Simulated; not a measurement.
An input:

```yaml
crystal:
  lattice:
    - [0.0, 5.0098438125, 5.0098438125]
    - [5.0098438125, 0.0, 5.0098438125]
    - [5.0098438125, 5.0098438125, 0.0]
  atoms:
    - { symbol: K, position: [0.125, 0.125, 0.125] }
    - { symbol: K, position: [0.875, 0.875, 0.875] }
hamiltonian:
  xc: blyp
  pseudopotentials:
    kind: paw
    paw:
      K: "pseudopotentials/K.paw"
basis:
  ecutwfc: 420
  fft_grid_basis: typed
kpoints:
  mp_grid: { grid: [6, 6, 6], shift: [0, 0, 0] }
magnetization:
  spin_polarized: false
scf:
  occupations: { method: fermi_dirac, width: 0.1 }
  lower_state_search: "off"
output:
  stress: true
```

and its output:

```
Engine: dft, aarch64-unknown-linux-gnu
Pseudopotentials: kind: paw
Pseudopotential: K, paw, valence charge 9, recommended cutoff 420 eV (normal) 
Functional definition: BLYP
  parameter beta = 0.0042
  parameter a = 0.04918
  parameter b = 0.132
  parameter c = 0.2533
  parameter d = 0.349
  exchange = b88_x(beta = beta)
  correlation = lyp_c(a = a, b = b, c = c, d = d)
Crystal: 2 atoms, lattice volume = 251.479 Å³
Basis set: ecut = 420 eV, 4957 PW (Γ), exchange–correlation on 96×96×96 points (8 copies of the dense FFT grid, shifted against one another)
Bands: 13, of which v1, the nominal top of the filled ones, is band 9 counted from 1 (8 counted from 0)
Symmetry: 48 space group operations
Space group: Fd-3m (ITA 227), of the structure as read, at distance tolerance 6.3e-5 Å
k-points: 16 of 216
Non-local potential: K, projectors of the file, l = 0: 3, l = 1: 2, l = 2: 2
PAW form: soft (Blöchl's): semilocal exchange-correlation on the pseudo side does not see the compensation charge
PAW frozen core: K, regenerated for the run's functional, and the local potential with it (the file was generated under x = pbe(κ = 0.804, μ = 0.2195149727645171), c = pbe(β = 0.06672455060314922))
PAW one-centre angular grid: K, 110 points (default); XC on 64 Gauss nodes
Initial density: superposition of atomic densities (neutral atoms: chi_scale 0, normalization atom), corrected by the library's trained network
Initial wavefunctions: pseudopotential atomic-orbital guess
Functional: x = b88, c = lyp
SCF iter   1: F=—  HF=-3086.645486 eV  |F-HF|=—  |Δ(HF+E_count)|=         —  Δρ=1.92e-3  dr2=5.00e-3  ethr=1.77e-3  ⟨swp⟩=5.8  Hψ=1330  notcnv=0
SCF iter   2: F=—  HF=-3086.647305 eV  |F-HF|=—  |Δ(HF+E_count)|=   1.82e-3  Δρ=1.11e-3  dr2=2.34e-3  ethr=2.78e-5  ⟨swp⟩=2.1  Hψ=367  notcnv=0
SCF iter   3: F=—  HF=-3086.649226 eV  |F-HF|=—  |Δ(HF+E_count)|=   1.92e-3  Δρ=1.61e-4  dr2=5.54e-5  ethr=1.30e-5  ⟨swp⟩=2.0  Hψ=237  notcnv=0
SCF iter   4: F=—  HF=-3086.649242 eV  |F-HF|=—  |Δ(HF+E_count)|=   1.57e-5  Δρ=6.02e-5  dr2=9.21e-6  ethr=3.08e-7  ⟨swp⟩=2.0  Hψ=365  notcnv=0
SCF iter   5: F=—  HF=-3086.649244 eV  |F-HF|=—  |Δ(HF+E_count)|=   2.69e-6  Δρ=6.54e-6  dr2=1.76e-7  ethr=5.12e-8  ⟨swp⟩=2.0  Hψ=341  notcnv=0
SCF iter   6: F=-3086.649246 eV  HF=-3086.649246 eV  |F-HF|=2.17e-8  |Δ(HF+E_count)|=   1.89e-6  Δρ=1.39e-6  dr2=8.72e-9  ethr=5.56e-10  ⟨swp⟩=5.7  Hψ=719  notcnv=0
SCF 1 converged in 6 iterations: F = -3086.649246 eV  dr2 = 8.72e-9
SCF converged after 6 iterations
Free energy (F): -3086.649246 eV
Harris-Foulkes:  -3086.649246 eV  (|F-HF|=2.17e-8)
Internal energy: -3086.604687 eV  (E = F + TS)
E sigma→0 (E₀):  -3086.626967 eV
Entropy (-TS):   -0.044559 eV (-22.279 meV/atom)
Fermi energy:    0.496027 eV
--- Per-component energies (eV) ---
  E_band       = -315.766178
  E_kinetic    = 503.067251
  E_local      = -1829.005304  (includes V_loc(G=0)·N_el)
  E_nonlocal   = 27.786251
  E_hartree    = 680.856443
  E_xc         = -263.826622
  E_vxc        = -320.521576  (∫ρ·V_xc dr)
  E_paw        = -1578.453173  (= ΣΔE_a)
  E_vpaw       = -58.808408  (= ΣTr[D̂ρ^β])
  E_aug_tail   = -0.000006  (compensation charges beyond the density's cutoff)
  E_ewald      = -627.066111
  E_core_change = 0.036582  (= ΣΔE_core)
  E_smearing   = -0.044559  (= −TS)
  E_closure    = 0.000000  (closes the sum)
  Σ components = -3086.649246   (vs F -3086.649246, Δ=0.00e0)
--- Stress (GPa, compression-positive) ---
        0.068473       0.000000      -0.000000
       -0.000000       0.068473      -0.000000
        0.000000       0.000000       0.068473
  P = ⅓ Tr σ = 0.0685 GPa (0.685 kbar)
```

Run time: the BLYP equation of state behind this (2 atoms in its input) needed 1.4 s of wall time on 2 threads (processor not recorded). The program was a development build.
